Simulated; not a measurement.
Computed with an electronic-structure code, DFT PBE, scalar-relativistic, plane waves, PAW. All cells share a 420 eV cutoff and Γ-centred k meshes spaced at most about 0.3 Å⁻¹ (about 0.25 or finer for metals, 2π included). Collinear spin in cells that started with moments and kept them past the coarse steps, no spin elsewhere.

Each of these unrelaxed guesses is relaxed in cell and atoms within its symmetry. A guess keeps its type if space group and coordination stay and the shape of the cell changes little (axis ratios within about 15 %, angles within 6°); the volume may change.

1. Te3MoPt (collinear spin from parallel moments)

```
Te Mo Pt
1.0
     3.21817    1.85801    4.01084
    -3.21817    1.85801    4.01084
     0.00000   -3.71602    4.01084
Te Mo Pt
3 1 1
Direct
  0.50000 0.50000 0.00000
  0.00000 0.50000 0.50000
  0.50000 0.00000 0.50000
  0.50000 0.50000 0.50000
  0.00000 0.00000 0.00000
```

2. GaB3Sb4

```
Ga B Sb
1.0
     3.85537    0.00000    0.00000
     0.00000    3.85537    0.00000
     0.00000    0.00000   10.90464
Ga B Sb
1 3 4
Cartesian
  0.0000 0.0000 0.0000
  1.9277 1.9277 2.7262
  0.0000 0.0000 5.4523
  1.9277 1.9277 8.1785
  1.9277 0.0000 1.3631
  0.0000 1.9277 4.0892
  1.9277 0.0000 6.8154
  0.0000 1.9277 9.5416
```

3. Sr2B3

```
Sr B
1.0
     3.76085    0.00000    0.00000
     0.00000    3.76085    0.00000
     0.00000    0.00000    6.01644
Sr B
2 3
Direct
  0.00000 0.50000 0.64641
  0.50000 0.00000 0.35359
  0.50000 0.50000 0.50000
  0.00000 0.00000 0.50000
  0.50000 0.50000 0.00000
```

4. Sn2Ge

```
Sn Ge
1.0
     4.14303    0.00000    0.00000
    -2.07151    3.58797    0.00000
     0.00000    0.00000   10.14830
Sn Ge
4 2
Direct
  0.00000 0.00000 0.37500
  0.33333 0.66667 0.04167
  0.66667 0.33333 0.95833
  0.00000 0.00000 0.62500
  0.66667 0.33333 0.70833
  0.33333 0.66667 0.29167
```

Problem. Which keep their type?

Solution. Guesses 1, 2 and 4 keep their type.

| guess | kept | start group | end group | V start (Å³/atom) | V end | b/a and c/a, end over start | nearest neighbours start | nearest neighbours end |
| --- | --- | --- | --- | --- | --- | --- | --- | --- |
| 1 | yes | R-3m | R-3m | 28.8 | 27.4 | 1.00, 0.98 | Mo 6, Pt 6, Te 2 | Mo 6, Pt 6, Te 2 |
| 2 | yes | P-4m2 | P-4m2 | 20.3 | 20.9 | 1.00, 1.02 | B 4, Ga 4, Sb 4 | B 4, Ga 4, Sb 4 |
| 3 | no | P-4m2 | P-4m2 | 17.0 | 18.6 | 1.00, 1.84 | B 4/6, Sr 4 | B 4, Sr 6 |
| 4 | yes | P-3m1 | P-3m1 | 25.1 | 32.3 | 1.00, 1.00 | Ge 4, Sn 4 | Ge 4, Sn 4 |

Neighbours count within 15 % of an atom's shortest distance; end groups are read at 0.02 Å (0.05 Å in metals).

Spin–orbit coupling, which can matter for Pt, Sb and Te, is left out. A magnetic state wasn't ruled out in cells without spin, among them Sr2B3 P-4m2. Cells relaxed within their symmetry can be saddle points.

In counts of neighbours, a slash parts the counts of unlike sites.

Run times: 4 of the runs behind this (PBE cell relaxation; inputs of 5 to 8 atoms) needed 61 s to 5.5 min of wall time each, on one thread of various AMD EPYC, Arm Neoverse and Intel Xeon processors. Launch command: `dft run input.yaml --threads 1 --pin off --max-ram 2560MiB --backend cpu --events-out ev --progress --plain --runs-dir out`. The hosts were shared, and the program was a development build.
